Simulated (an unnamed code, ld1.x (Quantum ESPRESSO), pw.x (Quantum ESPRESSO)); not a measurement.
## Sc: does the TM potential hold in the solid?

ld1.x (Quantum ESPRESSO) 7.5 input, shortened:

```
&input
   title='Sc', zed=21., rel=1, dft='PBE', iswitch=3,
   config='[Ar] 3d1 4s2 4p0'
 /
 &inputp
   pseudotype=2, tm=.true., lloc=0,
   nlcc=.false.
 /
3
4P  2  1   0.00   0.00  2.85  2.85  0.0
3D  3  2   1.00   0.00  1.60  1.60  0.0
4S  1  0   2.00   0.00  3.20  3.20  0.0
 &test
   configts(1)='3d1 4s2 4p0'
 /
```

Atomic tests: cutoffs needed: 60 Ry and 80 Ry (the cutoffs (Ry, on a coarse ladder) from which the occupation-weighted sum of valence levels, in a spherical-Bessel basis at the reference potential, stays within 10 and 1 mRy of its value at 400 Ry); ghost test: no extra level below or beside the all-electron valence levels (p, d, s, f tested) (spherical-Bessel basis up to 400 Ry, 20 bohr box); largest excitation error: +479 meV (all-electron minus pseudo) for 3d0 4s2 4p0, out of 7 test configurations.

Crystal test: fcc Sc in pw.x 7.5, no spin, 12³ k-points, Fermi–Dirac smearing 0.01 Ry, cutoffs 100/400 Ry. The reference is all-electron LAPW (unnamed code) with the same functional, mesh and smearing; V0 and B0 come from Birch–Murnaghan fits to the pressures at five volumes. Errors are pseudo minus all-electron; Δ is the rms difference of the E(V) curves that follow from these fits, minima aligned, over ±6 % about the mean V0. Mesh and smearing are coarse, so the numbers serve the comparison and aren't converged zero-temperature values; the lattice is a test structure that the element need not adopt.

All-electron: a0 = 4.633 Å (V0 = 24.86 Å³/atom), B0 = 50.8 GPa.

Problem. How far does the potential miss the all-electron equation of state?

Solution. mean pressure error (GPa): +4.03. The pressure does not cross zero within the volumes sampled, so no fit is given. This is a poor potential for the solid.

```
V (Å³/atom)  P all-electron (GPa)  P pseudo (GPa)
     23.612                  2.83            7.19
     24.234                  1.35            5.49
     24.855                  0.01            3.99
     25.476                 -1.19            2.67
     26.098                 -2.28            1.56
```

Problem. At the middle volume, how do free energy and pressure move when the wave cutoff is lowered (ecutrho kept at four times it)?

Solution.

```
cutoff (Ry)  shift of F (meV/atom)  shift of P (GPa)
         45                 +919.1            -17.82
         60                 +116.1             -4.54
         80                   +1.6             -0.16
```

The run at the middle volume (72 k-points, 10 iterations) took about 20 s on one core of a shared host (Neoverse-V2, 96 threads, 742 GiB, load 52).
